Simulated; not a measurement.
Theory: DFT PBE, scalar-relativistic, plane waves, PAW. Settings: cutoff 420 eV, Γ-centred meshes spaced at most about 0.3 Å⁻¹, and about 0.25 Å⁻¹ or finer for metals (2π included), Gaussian smearing. No spin polarisation.

Temperature and zero-point effects are left out.

Compare these two cells of Sb₃Se₂, each relaxed at this level.

A. Space group P-3m1 (No. 164), trigonal, a = 4.076 Å, c = 10.093 Å. Sb on a site of symmetry -3m is surrounded by 6 Se at 2.88 Å; around Sb on a site of symmetry 3m lie 3 Sb at 2.90 Å; around Se lie 3 Sb at 2.88 Å.

B. Space group R-3m (No. 166), trigonal, a = 4.134 Å, c = 28.949 Å. Sb on a site of symmetry 3m has 3 Sb at 2.90 Å and 3 Se at 3.35 Å; Sb on a site of symmetry -3m is surrounded by 6 Se at 2.90 Å; Se has 3 Sb at 2.90 Å and 3 Sb at 3.35 Å.

Question: Which would you expect to be lower, and how large is the difference?

Answer: B is lower, by 25 meV/atom. A has space group P-3m1 (No. 164), 29.0 Å³/atom and no gap on its mesh; B has the anti-tetradymite type, space group R-3m (No. 166), 28.6 Å³/atom and no gap. Counting Se atoms around Sb (those within 1.25 times the shortest such distance or 1.15 times the sum of covalent radii, 1.27 where that leaves under three; a plus sign parts nearer from farther groups; the shortest distance is added where it exceeds 1.18 times the sum of covalent radii; a slash parts the counts of unlike sites), A has Sb 3+1 from 3.5 Å/6 and B has Sb 3 from 3.3 Å/6. A and B both hold Sb–Sb nets. Both come from invented guesses.

The k mesh leaves some 4 meV/atom of noise in the energy of each metallic cell. Spin–orbit coupling, which can matter for Sb, is left out. In P-3m1, R-3m an odd number of electrons in the primitive cell allows no gap without spin; a larger cell or a magnetic state could open one. Cells relaxed within their symmetry can be saddle points.
